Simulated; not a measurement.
**Tl2Se: a bulk modulus from differences**

The structure comes from a generated guess, relaxed at this level; another structure or a mixture of phases may lie lower.

Computed with an electronic-structure code, DFT PBE, scalar-relativistic, plane waves, PAW. Cutoff 420 eV, Γ-centred 12×12×4 mesh (6-atom cell), Gaussian smearing of 0.10 eV, no spin polarisation.

```
Tl Se
1.0
     4.30805    0.00000    0.00000
    -2.15403    3.73088    0.00000
     0.00000    0.00000   13.26406
Tl Se
4 2
Direct
  0.33333 0.66667 0.38616
  0.66667 0.33333 0.61384
  0.66667 0.33333 0.88616
  0.33333 0.66667 0.11384
  0.00000 0.00000 0.25000
  0.00000 0.00000 0.75000
```

The cell was set to several volumes, with shape and atoms relaxed at each where symmetry leaves them free. Pressure is positive in compression, and energies count from the lowest row.

```tsv
row	V (Å³/atom)	P (GPa)	ΔE (meV/atom)	gap on mesh (eV)
1	31.268	2.31	24.8	0.00
2	32.334	?	?	?
3	33.400	0.84	4.9	0.00
4	34.466	0.38	1.0	0.00
5	35.532	-0.01	0.0	0.00
6	36.598	-0.27	1.0	0.06
7	37.664	-0.45	3.3	0.12
8	39.085	-0.47	7.3	0.26
```

Problem. Find B = −V·ΔP/ΔV from rows 4 and 6 and from rows 1 and 3, and from the two its slope B′ and its value B0 at zero pressure.

Solution. Rows 4 and 6 give −(34.466 + 36.598)/2 × (-0.27 − (0.38))/(36.598 − 34.466) = 10.8 GPa at a mean pressure of 0.05 GPa. Rows 1 and 3 give −(31.268 + 33.400)/2 × (0.84 − (2.31))/(33.400 − 31.268) = 22.3 GPa at a mean pressure of 1.57 GPa. So B′ = (22.3 − 10.8)/(1.57 − (0.05)) = 7.57 and B0 = 10.8 − 7.57 × (0.05) = 10.4 GPa. A third-order Birch–Murnaghan fit to all the energies gives B0 = 9.7 GPa and B′ = 10.9.

Problem. Estimate the pressure and energy of row 2.

Solution. From row 5, V0 = 35.532 × (1 + (-0.01)/10.4) = 35.498 Å³/atom. Murnaghan's form P = (B0/B′)·[(V0/V)^B′ − 1] gives (10.4/7.57) × [(35.498/32.334)^7.57 − 1] = 1.41 GPa; the computed pressure is 1.50 GPa, so the estimate is off by -0.09 GPa. The work of compression from row 3, with the mean of the two pressures, gives ΔE = 4.9 + (1.41 + 0.84)/2 × (33.400 − 32.334)/160.2 × 1000 = 12.4 meV/atom (1 eV/Å³ = 160.2 GPa); the computed value is 12.5 meV/atom. It has no gap on its mesh.

No dispersion correction is applied, so the spacing and binding between layers, chains or molecules are poorly described. Spin–orbit coupling, which can matter for Tl, is left out. The zero gap may come from the functional, which often closes small gaps. All volumes keep the k mesh of the relaxed cell. A later test with randomly moved atoms came back to the same energy, though modes that don't fit the test's cell weren't probed.

Wall time of the runs with 6 atoms in the input, where recorded: PBE cell relaxation (2 runs), 18 to 72 s each; PBE fixed-volume relaxation (7 runs), 2.1 to 3.9 min each. They ran on one thread of Arm Neoverse V1. Launch command: `dft run input.yaml --threads 1 --pin off --max-ram 2560MiB --backend cpu --events-out ev --progress --plain --runs-dir out`. This isn't a like-for-like benchmark. The hosts were shared, and the program was a development build.
